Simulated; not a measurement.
## Reading a calculation: LaP in the PbO-type structure

Method: PBE, scalar-relativistic; no spin polarisation; PAW, 420 eV, 8×8×10 k-mesh, Gaussian smearing of 0.05 eV. The datasets are the program's generated set soft_2.

This is a trial structure; measured cells of the compound in the Crystallography Open Database are in space group Fm-3m (rock salt).

The relaxed structure (symmetry read at 0.01 Å). Symmetry: P4/nmm, No. 129, tetragonal system. The conventional cell has a = 5.216 Å, b = 5.216 Å, c = 3.725 Å, α = 90.00°, β = 90.00°, γ = 90.00°. La (site symmetry 4mm) has 4 P at 2.92 Å as nearest neighbours. P (site symmetry -4m2) is surrounded by 4 La at 2.92 Å. (Neighbours are counted to 15 % beyond the shortest distance.)

Results at this level of theory:

```
Volume                                                : 25.34 Å³/atom
Band gap                                              : zero (metallic)
Density of states at the Fermi level                  : about 0.1 states/(eV·atom)
Bader charges                                         : La 1.49; P -1.49 e
f electrons (orthogonalised atomic orbitals)          : La 0.27
Formation energy from the elements (0 K, uncorrected) : -1.30 eV/atom
Bulk modulus (Birch–Murnaghan)                        : 48 GPa
```

Formal charges La³⁺, P³⁻ balance and leave closed shells on every ion, yet the run finds no gap: the anions' valence bands overlap the cations' empty bands by 0.4 eV on the mesh. Semilocal functionals make gaps too small, by up to about 1 eV in such compounds, so the real crystal may have a narrow gap or be a semimetal.

How ionic is it?

Bader charges against formal ones: La +1.49 (+3), P −1.49 (−3). The cations give up 50 % of the formal charge; Bader charges stay under formal ones because the anions' density reaches into the cations' basins, the more so the higher the formal charge and the softer the anion.

How stiff is it, in energy terms?

B0·V0 = 47.7 GPa × 25.34 Å³ = 7.54 eV/atom sets the scale: near the minimum ΔE ≈ ½ B0 V0 x², with x = V/V0 − 1, and a pressure of 0.5 GPa squeezes the volume by about 1 %. At the ends of the curve: x = −5.5 % predicts 11.4 meV/atom and the run gives 12.9; x = +10.0 % predicts 37.8 meV/atom and the run gives 30.5. The curve is steeper than the parabola on the compressed side and flatter on the expanded side: the bulk modulus rises with pressure.

Spin–orbit coupling, which matters for such heavy elements, is left out.

Wall time of the runs with 4 atoms in the input, where recorded: PBE fixed-volume relaxation (7 runs), 24 to 38 s each; PBE single point, 32 s. They ran on 2 threads of Arm Neoverse V2. Launch command: `dft run input.yaml --threads 2 --pin off --max-ram 2662MiB --backend cpu --events-out ev --progress --plain --runs-dir out`. This isn't a like-for-like benchmark. The hosts were shared with other jobs. The program was a development build.
